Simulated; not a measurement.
Level of theory: DFT PBE, scalar-relativistic, plane waves, PAW. All cells share a 420 eV cutoff and Γ-centred k meshes spaced about 0.3 Å⁻¹ or finer (0.25 for metals, 2π included). No spin polarisation in the final relaxations.

All energies are static (0 K, no zero-point motion). All come from trial cells, and lower structures may exist.

**Question.** These unrelaxed guesses for Si₆Sn are each relaxed within their symmetry. Order them by the energy at which they end, lowest first.
A.

Space group Cmcm (No. 63). a = 4.100 Å, b = 10.560 Å, c = 12.270 Å, α = 90.00°, β = 90.00°, γ = 90.00°
```csv
atom,site,symmetry,x,y,z
Si,8f,m..,0.5000,0.0710,0.1588
Si,8f,m..,0.0000,0.0284,0.9095
Si,8f,m..,0.0000,0.2432,0.9451
Sn,4c,m2m,0.5000,0.2150,0.7500
```

B.

Space group P6/m (No. 175). a = 7.000 Å, b = 7.000 Å, c = 2.650 Å, α = 90.00°, β = 90.00°, γ = 120.00°
```tsv
atom	site	symmetry	x	y	z
Si	6j	m..	0.2857	0.4286	0.0000
Sn	1a	6/m..	0.0000	0.0000	0.0000
```

C.

Space group Im-3m (No. 229). a = 6.550 Å, b = 6.550 Å, c = 6.550 Å, α = 90.00°, β = 90.00°, γ = 90.00°
```json
{"atom": "Si", "site": "12d", "symmetry": "-4m.2", "x": "0.2500", "y": "0.5000", "z": "0.0000"}
{"atom": "Sn", "site": "2a", "symmetry": "m-3m", "x": "0.0000", "y": "0.0000", "z": "0.0000"}
```

D.

Space group P-31m (No. 162). a = 5.541 Å, b = 5.541 Å, c = 5.119 Å, α = 90.00°, β = 90.00°, γ = 120.00°
```json
{"atom": "Si", "site": "6k", "symmetry": "..m", "x": "0.3330", "y": "0.0000", "z": "0.2500"}
{"atom": "Sn", "site": "1a", "symmetry": "-3.m", "x": "0.0000", "y": "0.0000", "z": "0.0000"}
```

**Answer.** A (ends in Cmcm, 0 meV/atom), C (ends in Im-3m, 111 meV/atom), D (ends in P6/mmm, 186 meV/atom), B (ends in P6/m, 204 meV/atom). Even the lowest end lies +0.21 eV/atom against the elements.

With atoms moved at random, Cmcm came back. Without a clear test, and held by symmetry: Im-3m, P6/mmm and P6/m. Some candidate types were left out of the draw beforehand, so a known form may be missing.

Timing: 8 of the runs behind this (PBE cell relaxation; inputs of 7 to 14 atoms) took 22 s to 11 min of wall time each (median 71 s), on one thread of AMD EPYC (Zen 3). Launch command: `dft run input.yaml --threads 1 --pin off --max-ram 2560MiB --backend cpu --events-out ev --progress --plain --runs-dir out`. The hosts were shared with other jobs. The program was a development build.
